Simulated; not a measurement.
Theory: DFT PBE, scalar-relativistic, plane waves, PAW, and for the lanthanide a 4f-in-core norm-conserving potential. All cells share a 630 eV cutoff and Γ-centred k meshes spaced at most about 0.3 Å⁻¹ (about 0.25 or finer for metals, 2π included). No spin polarisation.

Temperature and zero-point effects are left out.

Two forms of RbDyH₄ were relaxed alike.

1.

Space group P-6m2 (No. 187). a = 5.584 Å, b = 5.584 Å, c = 3.444 Å, α = 90.00°, β = 90.00°, γ = 120.00°
```tsv
atom	site	symmetry	x	y	z
Rb	1a	-6m2	0.0000	0.0000	0.0000
Dy	1c	-6m2	0.3333	0.6667	0.0000
H	1e	-6m2	0.6667	0.3333	0.0000
H	3k	mm2	0.0560	0.5280	0.5000
```

2.

Space group P4/mmm (No. 123). a = 3.454 Å, b = 3.454 Å, c = 7.219 Å, α = 90.00°, β = 90.00°, γ = 90.00°
```tsv
atom	site	symmetry	x	y	z
Rb	1d	4/mmm	0.5000	0.5000	0.5000
Dy	1a	4/mmm	0.0000	0.0000	0.0000
H	2g	4mm	0.0000	0.0000	0.5595
H	2h	4mm	0.5000	0.5000	0.1347
```

Problem. Which would you expect to be lower, and how large is the difference?

Solution. Cell 2 is lower, by 85 meV/atom. Cell 1 has space group P-6m2 (No. 187), 15.5 Å³/atom and a gap of 0.12 eV on its mesh; cell 2 has space group P4/mmm (No. 123), 14.4 Å³/atom and no gap. Counting H atoms around Dy and Rb (those within 1.25 times the shortest such distance or 1.15 times the sum of covalent radii, 1.27 where that leaves under three; a plus sign parts nearer from farther groups), cell 1 has Rb 15, Dy 6 and cell 2 has Rb 10, Dy 8+2. Cell 2 holds H–H pairs (shortest 0.86 Å); in cell 1 the shortest H–H distance is 2.32 Å. The denser one is the lower, and pressure would at first widen the difference. Even the lower one lies +0.14 eV/atom against the reference forms of the elements (uncorrected), a margin that errors in the energy of the gaseous reference can exceed. Both come from invented guesses. The lowest form computed isn't among them: it has space group Cmmm (No. 65), 12.9 Å³/atom and lies 95 meV/atom below the best shown.

Kohn–Sham gaps at this level usually fall short of measured ones. With hydrogen, zero-point motion can shift such differences by 10 meV/atom or more. Cells relaxed within their symmetry can be saddle points. Some types were kept out of the candidates beforehand, so the set may lack a known form.

The lanthanide is trivalent by construction, without f bands, f moments or other valences.
